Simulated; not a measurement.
# RaS (zincblende): a single-point run

The task is a single-point run on RaS (zincblende). The structure is shown as the input types it.

Program: an electronic-structure code. Level of theory: DFT r2SCAN, scalar-relativistic, plane waves, PAW. These are calculated values, not measurements.

1 further run of the same task is left out (it didn't finish).

### 1 Starting point

Symmetry: F-43m, No. 216, cubic system. Conventional cell: a = 7.244 Å, b = 7.244 Å, c = 7.244 Å, α = 90.00°, β = 90.00°, γ = 90.00°. Around Ra (site symmetry -43m) lie 4 S at 3.14 Å. Around S (site symmetry -43m) lie 4 Ra at 3.14 Å.

Structure file:

```cif
data_structure
_symmetry_space_group_name_H-M 'P 1'
_symmetry_Int_Tables_number 1
_cell_length_a 5.1224
_cell_length_b 5.1224
_cell_length_c 5.1224
_cell_angle_alpha 60.000
_cell_angle_beta 60.000
_cell_angle_gamma 60.000
_cell_volume 95.04
loop_
_atom_site_label
_atom_site_type_symbol
_atom_site_fract_x
_atom_site_fract_y
_atom_site_fract_z
_atom_site_occupancy
Ra1 Ra 0.00000 0.00000 0.00000 1
S1 S 0.25000 0.25000 0.25000 1
```

### 2 The run

The input, input.yaml:

```yaml
crystal:
  lattice:
    - [0.0, 3.6220704757, 3.6220704757]
    - [3.6220704757, 0.0, 3.6220704757]
    - [3.6220704757, 3.6220704757, 0.0]
  atoms:
    - { symbol: Ra, position: [0.0, 0.0, 0.0] }
    - { symbol: S, position: [0.25, 0.25, 0.25] }
basis:
  ecutwfc: 600
  ecutrho_ratio: 5
kpoints:
  mp_grid: { grid: [1, 1, 1] }
hamiltonian:
  xc: r2scan
scf:
  occupations: { method: gaussian, width: 0.05 }
  max_iter: 75
output:
  forces: true
  stress: true
```

Command:

```
$ dft run input.yaml --threads 2 --pin off --max-ram 3072MiB --backend cpu --events-out ev --progress --plain --runs-dir out
```

What happens when this is run?

The program finished normally. Convergence says nothing about whether the input makes sense.

The suspect setting: kpoints.mp_grid.grid is [1, 1, 1]. Band dispersion is ignored when only one k-point is used.

The test: set kpoints.mp_grid.grid to [6, 6, 6].

Of two timed runs behind this (inputs of 2 atoms), the shorter took 2 s of wall time and the longer 4.8 s, on 2 threads of Arm Neoverse V2. Among them: r2SCAN single point, 4.8 s. The hosts were shared with other jobs. The program was a development build.
